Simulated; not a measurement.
The cell is In3GaN4, ordered on the zincblende lattice (Amm2) with 8 atoms a cell; cell and atoms were relaxed with r2SCAN. The symmetry is Amm2 (No. 38, orthorhombic); conventional cell a = 3.442 Å, b = 6.898 Å, c = 9.770 Å, 14.50 Å³ an atom. Ga is surrounded by 4 N at 1.97–2.04 Å; In is surrounded by 4 N at 2.12–2.20 Å; In is surrounded by 4 N at 2.11–2.16 Å; N is surrounded by 2 Ga at 2.04 Å and 2 In at 2.20 Å; N is surrounded by 1 Ga at 1.97 Å and 3 In at 2.16 Å; N is surrounded by 4 In at 2.11–2.12 Å.

```cif
data_structure
_symmetry_space_group_name_H-M 'Amm2'
_symmetry_Int_Tables_number 38
_cell_length_a 3.4417
_cell_length_b 6.8981
_cell_length_c 9.7703
_cell_angle_alpha 90.000
_cell_angle_beta 90.000
_cell_angle_gamma 90.000
_cell_volume 231.96
loop_
_atom_site_label
_atom_site_type_symbol
_atom_site_symmetry_multiplicity
_atom_site_Wyckoff_symbol
_atom_site_fract_x
_atom_site_fract_y
_atom_site_fract_z
_atom_site_occupancy
Ga1 Ga 2 a 0.00000 0.50000 0.49856 1
In1 In 4 e 0.50000 0.25023 0.75016 1
In2 In 2 a 0.00000 0.50000 0.99937 1
N1 N 2 b 0.50000 0.50000 0.61081 1
N2 N 4 d 0.00000 0.23439 0.88294 1
N3 N 2 b 0.50000 0.50000 0.12506 1
```

3 runs of a PAW code on this cell differ in the functional (and in the settings that go with it). Levels are in eV from each run's valence top; v1 is the last filled band, c1 the first empty one.

Run A, mean stress +4.4 GPa (compression positive):
```tsv
point	v5	v3	v1	c1	c2	c3
Γ	-0.91	-0.15	-0.06	0.00	2.94	3.24
Y	-1.48	-1.09	-0.77	2.82	3.11	4.63
C₀	-1.37	-1.19	-0.45	2.92	3.32	3.64
Z	-3.06	-2.66	-0.75	4.35	4.57	5.41
A₀	-2.21	-1.33	-1.01	3.09	3.30	3.79
T	-2.22	-0.88	-0.72	2.70	3.00	3.11
```

Run B, mean stress -1.1 GPa (compression positive):
```tsv
point	v5	v3	v1	c1	c2	c3
Γ	-0.99	-0.08	0.00	0.82	3.93	4.42
Y	-1.60	-1.19	-0.85	3.92	4.23	6.01
C₀	-1.47	-1.28	-0.50	4.06	4.49	4.88
Z	-3.34	-2.88	-0.83	5.61	5.90	6.56
A₀	-2.40	-1.43	-1.09	4.11	4.31	5.00
T	-2.42	-0.96	-0.79	3.70	3.97	4.29
```

Run C, mean stress 0.0 GPa (compression positive):
```tsv
point	v5	v3	v1	c1	c2	c3
Γ	-0.94	-0.10	0.00	0.14	3.29	3.66
Y	-1.52	-1.12	-0.80	3.17	3.47	5.09
C₀	-1.40	-1.21	-0.47	3.27	3.70	4.05
Z	-3.15	-2.71	-0.78	4.76	5.03	5.83
A₀	-2.27	-1.36	-1.04	3.45	3.66	4.22
T	-2.29	-0.91	-0.75	3.05	3.35	3.52
```

Task: Match the runs to PBE, r2SCAN, HSE06.

Result: A is PBE, B is HSE06, C is r2SCAN. In order of the gap: PBE 0, r2SCAN 0.14, HSE06 0.82 eV. The stress vanishes for r2SCAN, which relaxed the cell.

The cell comes from a prototype generator: it can be a known phase or a hypothetical one. Spin polarisation is off.

Spin-orbit coupling is left out, which matters wherever the heavy atoms make up the band edges.

The program warns that its thresholds are loose for a hybrid's stress.

The meshes of the hybrids are coarse, so their gaps aren't converged to the digits shown.

Wall time of the runs with 8 atoms in the input: PBE band structure, 8.6 s; r2SCAN single point, 12 s; PBE relaxation, 37 s; r2SCAN relaxation, 44 s; HSE06 single point, 2.3 min. They ran on 4 threads of Intel Xeon Platinum 8259CL (Skylake/Cascade Lake). Launch command: `dft run input.yaml --threads 4 --pin off --max-ram 6451MiB --backend cpu --events-out ev --progress --plain --runs-dir out`. Each time covers all that its run computed. The hosts were shared, and the program was a development build.
